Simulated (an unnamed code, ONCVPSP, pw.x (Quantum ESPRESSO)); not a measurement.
From atom to crystal: ONCV potential for H

H (Z = 1), optimised norm-conserving Vanderbilt (ONCV), made with ONCVPSP 4.0.1 (PBE, scalar-relativistic). Core none, reference 1s1. Waves: 1s: rc 1.05 bohr, ncon 4, nbas 7, qcut 6.8 1/bohr, 2 projectors, debl 3 Ha; p scattering state at 0.26 Ha: rc 0.95 bohr, ncon 3, nbas 6, qcut 7.7 1/bohr, 2 projectors, debl 0.8 Ha. Local part: polynomial inside 0.90 bohr (lpopt 5, dvloc0 0 Ha). Core correction: none.

Atomic tests: cutoffs needed: 17 Ha and 26 Ha (the cutoffs (Ha) at which the residual kinetic energy of the hardest occupied pseudo-wave falls to 1 and 0.1 mHa per electron); ghost test: no bound ghost flagged; no localised positive-energy state flagged.

Crystal test: fcc H in pw.x 7.5, no spin, 18³ k-points, Fermi–Dirac smearing 0.01 Ry, cutoffs 65/260 Ry. The reference is all-electron LAPW (unnamed code) with the same functional, mesh and smearing; V0 and B0 come from Birch–Murnaghan fits to the pressures at five volumes. Errors are pseudo minus all-electron; Δ is the rms difference of the E(V) curves that follow from these fits, minima aligned, over ±6 % about the mean V0. Mesh and smearing are coarse, so the numbers serve the comparison and aren't converged zero-temperature values; the lattice is a test structure that the element need not adopt.

```json
{"V (Å³/atom)": "2.826", "P all-electron (GPa)": "5.78", "P pseudo (GPa)": "5.66"}
{"V (Å³/atom)": "2.901", "P all-electron (GPa)": "2.63", "P pseudo (GPa)": "2.52"}
{"V (Å³/atom)": "2.975", "P all-electron (GPa)": "-0.20", "P pseudo (GPa)": "-0.30"}
{"V (Å³/atom)": "3.049", "P all-electron (GPa)": "-2.74", "P pseudo (GPa)": "-2.83"}
{"V (Å³/atom)": "3.124", "P all-electron (GPa)": "-5.03", "P pseudo (GPa)": "-5.12"}
```

All-electron: a0 = 2.282 Å (V0 = 2.97 Å³/atom), B0 = 107.9 GPa.

Pseudopotential: mean pressure error (GPa): -0.10; a0 (Å): 2.281; a0 error (%): -0.03; B0 error (%): -0.0; Δ (meV/atom): 0.1.

Question: At the middle volume, how do free energy and pressure move when the wave cutoff is lowered (ecutrho kept at four times it)?

Answer:

```csv
cutoff (Ry),shift of F (meV/atom),shift of P (GPa)
29,+44.3,-5.74
39,+9.6,-2.22
52,+0.5,-0.27
```

The run at the middle volume (195 k-points, 3 iterations) took about 2.2 s on one core of a shared host (Intel(R) Xeon(R) Processor @ 2.60GHz, 24 threads, 31 GiB, load 12).
